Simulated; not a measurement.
CaF2 built on the fluorite prototype, relaxed with r2SCAN. Space group Fm-3m (No. 225), cubic; conventional cell a = 5.439 Å, 13.41 Å³ an atom. Ca is surrounded by 8 F at 2.36 Å; F is surrounded by 4 Ca at 2.36 Å.

The axes x, y and z are those of this cell:
```xyz
3
Lattice="0.0000 2.7196 2.7196 2.7196 0.0000 2.7196 2.7196 2.7196 0.0000" Properties=species:S:1:pos:R:3 pbc="T T T"
Ca    0.0000    0.0000    0.0000
F     1.3598    1.3598    1.3598
F     4.0794    4.0794    4.0794
```

Unstrained: PBE gives an indirect gap of 7.376 eV, from X to Γ; the least direct gap is 7.633 eV at Γ. r2SCAN gives an indirect gap of 8.032 eV, from X to Γ; the least direct gap is 8.293 eV at Γ. The HSE06 gap is indirect, 9.449 eV (X to Γ), below the direct gap of 9.719 eV at Γ. Meshes: PBE 8×8×8, r2SCAN 8×8×8, HSE06 6×6×6. Strains are changes of length per length. After each strain the atoms were relaxed again with r2SCAN within the symmetry that the strain leaves, so tilts or polar shifts that break it weren't tested; points keep the names that they have in the unstrained zone. (Simulation; spin polarisation is off.)

Question: Apply epitaxial -4.0 % in the plane normal to [111], free normal strain +4.37 %. How far does the gap move, against the unstrained cell?

Answer: PBE: the gap goes from 7.376 to 7.621 eV (+0.245 eV). r2SCAN: the gap goes from 8.032 to 8.283 eV (+0.251 eV). HSE06: the gap goes from 9.449 to 9.712 eV (+0.263 eV). The r2SCAN energy rises by 20.1 meV an atom.

Question: For epitaxial +3.0 % in the plane normal to [111], how far does the free direction move, and what happens to the gap?

Answer: The normal strain at zero normal stress is -2.72 %, 0.91 of the in-plane strain with the sign turned. PBE: the gap goes from 7.376 to 7.189 eV (-0.187 eV). r2SCAN: the gap goes from 8.032 to 7.849 eV (-0.183 eV). HSE06: the gap goes from 9.449 to 9.251 eV (-0.198 eV).

Question: Estimate what epitaxial +2.0 % in the plane normal to [111], free normal strain -1.85 % does to the gap.

Answer: PBE: the gap goes from 7.376 to 7.251 eV (-0.125 eV). r2SCAN: the gap goes from 8.032 to 7.909 eV (-0.123 eV). HSE06: the gap goes from 9.449 to 9.317 eV (-0.132 eV). The r2SCAN energy rises by 4.4 meV an atom.

Question: For epitaxial +4.0 % in the plane normal to [111], how far does the free direction move, and what happens to the gap?

Answer: The normal strain at zero normal stress is -3.55 %, 0.89 of the in-plane strain with the sign turned. PBE: the gap goes from 7.376 to 7.127 eV (-0.249 eV). r2SCAN: the gap goes from 8.032 to 7.789 eV (-0.243 eV). HSE06: the gap goes from 9.449 to 9.185 eV (-0.264 eV).

Question: Estimate what epitaxial +1.0 % in the plane normal to [111], free normal strain -0.92 % does to the gap.

Answer: PBE: the gap goes from 7.376 to 7.312 eV (-0.064 eV). r2SCAN: the gap goes from 8.032 to 7.969 eV (-0.063 eV). HSE06: the gap goes from 9.449 to 9.382 eV (-0.067 eV). The r2SCAN energy rises by 1.1 meV an atom.

Question: Estimate what epitaxial -3.0 % in the plane normal to [111], free normal strain +3.13 % does to the gap.

Answer: PBE: the gap goes from 7.376 to 7.563 eV (+0.187 eV). r2SCAN: the gap goes from 8.032 to 8.223 eV (+0.191 eV). HSE06: the gap goes from 9.449 to 9.650 eV (+0.201 eV). The r2SCAN energy rises by 11.1 meV an atom.

Question: For epitaxial -2.0 % in the plane normal to [111], how far does the free direction move, and what happens to the gap?

Answer: The normal strain at zero normal stress is +2.02 %, 1.01 of the in-plane strain with the sign turned. PBE: the gap goes from 7.376 to 7.501 eV (+0.125 eV). r2SCAN: the gap goes from 8.032 to 8.158 eV (+0.126 eV). HSE06: the gap goes from 9.449 to 9.583 eV (+0.134 eV).

Question: For epitaxial -1.0 % in the plane normal to [111], how far does the free direction move, and what happens to the gap?

Answer: The normal strain at zero normal stress is +0.98 %, 0.98 of the in-plane strain with the sign turned. PBE: the gap goes from 7.376 to 7.439 eV (+0.063 eV). r2SCAN: the gap goes from 8.032 to 8.095 eV (+0.063 eV). HSE06: the gap goes from 9.449 to 9.516 eV (+0.067 eV).

The meshes of the hybrids are coarse, so their gaps aren't converged to the digits shown.

Wall times with 3 atoms in the input: PBE single point (9 runs), 0.65 to 1.2 s each on 2 threads; r2SCAN single point (9 runs), 1.3 to 2.5 s each on 2 threads; HSE06 single point (9 runs), 14 to 26 s each on one NVIDIA H100 GPU, with 2 threads. They ran on 2 threads of AMD EPYC 7R13 (Zen 3), plus one NVIDIA H100 GPU for 9 of the runs. Each time covers all that its run computed. The hosts were shared, and the program was a development build.
